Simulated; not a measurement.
Rocksalt BaO was relaxed with r2SCAN, strained in 3 ways (changes of length per length), its atoms relaxed again with r2SCAN, and run with r2SCAN. (Simulation; spin polarisation is off.)

Uniaxial -0.5 % along z, other directions held. Input:
```yaml
crystal:
  lattice:
    - [0.0, 2.7719426831, 2.7580829697]
    - [2.7719426831, 0.0, 2.7580829697]
    - [2.7719426831, 2.7719426831, 0.0]
  atoms:
    - { symbol: Ba, position: [0.0, 0.0, 0.0] }
    - { symbol: O, position: [0.5, 0.5, 0.5] }
kpoints:
  mp_grid: { grid: [8, 8, 8] }
  band_path:
    path:
      - [0.0, 0.0, 0.0]
      - [0.5, 0.0, 0.5]
      - [0.625, 0.25, 0.625]
      - [0.375, 0.375, 0.75]
      - [0.5, 0.5, 0.5]
      - [0.5, 0.25, 0.75]
    npoints: 1
hamiltonian:
  xc: r2scan
scf:
  occupations: { method: fixed }
  n_extra_bands: 4
output:
  forces: true
  stress: true
  eigenvalues: true
```

Main results, then levels in eV from the Fermi energy at the points of the path (names of the unstrained zone, bands numbered from 0):
```
Crystal: 2 atoms, lattice volume = 42.384 Å³
Basis set: ecut = 500 eV, 1067 PW (Γ)
Symmetry: 16 space group operations
Space group: I4/mmm (ITA 139)
k-points: 59 of 512
Free energy (F): -6535.961512 eV
Fermi energy:    8.404575 eV
--- Stress (GPa, compression-positive) ---
        0.248292       0.000000       0.000000
        0.000000       0.248292       0.000000
        0.000000       0.000000       0.683005
  P = ⅓ Tr σ = 0.3932 GPa (3.932 kbar)
```
```tsv
point	band_4	band_5	band_6	band_7	band_8	band_9	band_10
Γ	-10.693	-0.511	-0.511	-0.488	4.182	5.148	5.148
X	-11.275	-0.275	-0.242	-0.030	2.345	6.605	9.007
U	-11.116	-0.974	-0.813	-0.185	3.747	6.814	7.625
K	-11.130	-0.972	-0.812	-0.151	3.722	6.803	7.634
L	-10.800	-1.977	-1.530	-1.528	5.330	7.687	7.699
W	-10.791	-1.392	-0.250	-0.221	4.880	4.894	7.487
```

With r2SCAN the gap is 2.33 eV and direct, at X (-1/2, -1/2, 0). The mean pressure at these positions is +0.39 GPa, compression counted positive.

**Question.** Epitaxial +3.17 % in the plane normal to [111], free normal strain -2.82 % gives these blocks instead:
```yaml
crystal:
  lattice:
    - [-0.1107722326, 2.7490410336, 2.7490410336]
    - [2.7490410336, -0.1107722326, 2.7490410336]
    - [2.7490410336, 2.7490410336, -0.1107722326]
  atoms:
    - { symbol: Ba, position: [0.0, 0.0, 0.0] }
    - { symbol: O, position: [0.5, 0.5, 0.5] }
```
What comes out?

**Answer.**
```
Crystal: 2 atoms, lattice volume = 44.060 Å³
Basis set: ecut = 500 eV, 1133 PW (Γ)
Symmetry: 12 space group operations
Space group: R-3m (ITA 166)
k-points: 65 of 512
Free energy (F): -6535.929210 eV
Fermi energy:    7.858730 eV
--- Stress (GPa, compression-positive) ---
       -2.519502       1.259691       1.259691
        1.259691      -2.519502       1.259691
        1.259691       1.259691      -2.519502
  P = ⅓ Tr σ = -2.5195 GPa (-25.195 kbar)
```
```tsv
point	band_4	band_5	band_6	band_7	band_8	band_9	band_10
Γ	-10.724	-0.369	-0.369	-0.312	4.016	4.933	4.933
X	-11.214	-0.174	-0.163	0.000	2.484	6.426	8.907
U	-11.190	-0.858	-0.722	-0.131	3.962	6.659	7.468
K	-11.190	-0.858	-0.722	-0.131	3.962	6.659	7.468
L	-10.945	-1.840	-1.457	-1.457	5.387	7.856	7.856
W	-10.859	-1.203	-0.213	-0.164	4.854	5.034	7.282
```
With r2SCAN the gap is 2.48 eV and direct, at X. With the atoms held, the mean pressure is -2.52 GPa (compression positive).

**Question.** Xy shear, engineering strain (angle) -3.75 % gives these blocks instead:
```yaml
crystal:
  lattice:
    - [-0.0519739253, 2.7719426831, 2.7719426831]
    - [2.7719426831, -0.0519739253, 2.7719426831]
    - [2.7199687578, 2.7199687578, 0.0]
  atoms:
    - { symbol: Ba, position: [0.0, 0.0, 0.0] }
    - { symbol: O, position: [0.5, 0.5, 0.5] }
```
What comes out?

**Answer.**
```
Crystal: 2 atoms, lattice volume = 42.582 Å³
Basis set: ecut = 500 eV, 1067 PW (Γ)
Symmetry: 8 space group operations
Space group: Immm (ITA 71)
k-points: 95 of 512
Free energy (F): -6535.955497 eV
Fermi energy:    8.319974 eV
--- Stress (GPa, compression-positive) ---
       -0.000325       1.300734       0.000000
        1.300734      -0.000325       0.000000
        0.000000       0.000000      -0.062600
  P = ⅓ Tr σ = -0.0211 GPa (-0.211 kbar)
```
```tsv
point	band_4	band_5	band_6	band_7	band_8	band_9	band_10
Γ	-10.659	-0.479	-0.467	-0.445	4.173	4.960	5.176
X	-11.265	-0.237	-0.229	-0.004	2.373	6.586	9.017
U	-11.106	-0.940	-0.779	-0.154	3.765	6.831	7.603
K	-11.150	-0.953	-0.824	-0.146	3.909	6.711	7.676
L	-10.817	-1.954	-1.583	-1.473	5.359	7.595	7.956
W	-10.779	-1.351	-0.218	-0.218	4.921	4.933	7.470
```
The r2SCAN gap is indirect, 2.37 eV (X (-1/2, -1/2, 0) to X), below the direct gap of 2.38 eV at X (-1/2, -1/2, 0). Least and direct gap differ so little that the kind isn't settled. The mean stress is close to zero (-0.02 GPa).

The runs are scalar-relativistic, without spin-orbit coupling.

Timing: 3 timed runs behind this (r2SCAN single point; inputs of 2 atoms) took 1.5 to 2.1 s of wall time each, on 4 threads (processor not recorded). The program was a development build.
